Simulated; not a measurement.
Computed with an electronic-structure code, DFT PBE, scalar-relativistic, plane waves, PAW. All cells share a 420 eV cutoff and Γ-centred k meshes spaced about 0.3 Å⁻¹ or finer (0.25 for metals, 2π included). No spin polarisation.

All energies are static (0 K, no zero-point motion).

Two forms of Na3GeBH2 were relaxed alike.

1.

```yaml
crystal:
  lattice:
    - [6.98602, 0.00000, 0.00000]
    - [-3.49301, 6.05007, 0.00000]
    - [0.00000, 0.00000, 3.72655]
  atoms:
    - { symbol: Na, position: [0.40966, 0.00000, 0.00000] }
    - { symbol: Na, position: [0.00000, 0.40966, 0.00000] }
    - { symbol: Na, position: [0.59034, 0.59034, 0.00000] }
    - { symbol: Ge, position: [0.00000, 0.00000, 0.50000] }
    - { symbol: B, position: [0.00000, 0.00000, 0.00000] }
    - { symbol: H, position: [0.33333, 0.66667, 0.00000] }
    - { symbol: H, position: [0.66667, 0.33333, 0.00000] }
```

2.

```yaml
crystal:
  lattice:
    - [4.09425, -3.64976, 0.00000]
    - [4.09425, 3.64976, 0.00000]
    - [-3.15683, 0.00000, 4.03822]
  atoms:
    - { symbol: Na, position: [0.04503, 0.48436, 0.11387] }
    - { symbol: Na, position: [0.48436, 0.04503, 0.11387] }
    - { symbol: Na, position: [0.69911, 0.69911, 0.55256] }
    - { symbol: Ge, position: [0.41633, 0.41633, 0.77489] }
    - { symbol: B, position: [0.11090, 0.11090, 0.40541] }
    - { symbol: H, position: [0.02821, 0.02821, 0.10391] }
    - { symbol: H, position: [0.97302, 0.97302, 0.43748] }
```

Question: Which would you expect to be lower, and how large is the difference?

Answer: Cell 2 is lower, by 261 meV/atom. Cell 1 has space group P-62m (No. 189), 22.5 Å³/atom and no gap on its mesh; cell 2 has space group Cm (No. 8), 17.2 Å³/atom and no gap. Counting B, Ge or Na atoms around H (for each partner element, those within 1.25 times its shortest distance or 1.15 times the sum of covalent radii, where it is the nearest in units of that sum or under 1.3; a plus sign parts groups by distance over the sum of covalent radii; a slash parts the counts of unlike sites), cell 1 has H 3 and cell 2 has H 1+3/1+3+2. The denser one is the lower, and pressure would at first widen the difference. In cell 1, Na has 2 H at 2.11 Å; around Ge lie 2 B at 1.86 Å; around B lie 2 Ge at 1.86 Å; H has 3 Na at 2.11 Å. In cell 2, Na on a site of symmetry 1 has 2 H at 2.49–2.52 Å, 2 B at 2.95–3.04 Å, 1 H at 3.00 Å, 3 Ge at 3.04–3.23 Å, 1 H at 3.18 Å and 2 Na at 3.21–3.23 Å; around Ge lie 1 B at 2.00 Å, 2 H at 2.90–2.91 Å and 8 Na at 3.04–3.23 Å; B is surrounded by 2 H at 1.24–1.25 Å and 1 Ge at 2.00 Å; H on its first site is surrounded by 1 B at 1.25 Å, 1 H at 2.02 Å, 3 Na at 2.42–2.49 Å, 1 Ge at 2.91 Å and 2 Na at 3.00 Å; 2 more sites not described. Both come from trial cells of a structure search.

The zero gap of P-62m, Cm may come from the functional, which often closes small gaps, or the cell may be a true semimetal. With hydrogen, zero-point motion can shift such differences by 10 meV/atom or more. Cell 2 has imaginary phonons (to 54i cm⁻¹ on its k mesh, which matters in a metal), so it may be a saddle point. A kick in its own cell came back all the same. Other cells relaxed within their symmetry can be saddle points.

Wall times, where recorded: PBE cell relaxation (2 runs, 7 atoms), 92 s to 4.1 min each on one thread; PBE phonon run, 32 min on 3 threads. They ran on Intel Xeon at 2.7 GHz. Launch command of the longest: `dft run input.yaml --threads 3 --pin off --max-ram 7680MiB --backend cpu --events-out ev --progress --plain --runs-dir out`. Each time covers all that its run computed. The hosts were shared with other jobs. The program was a development build.
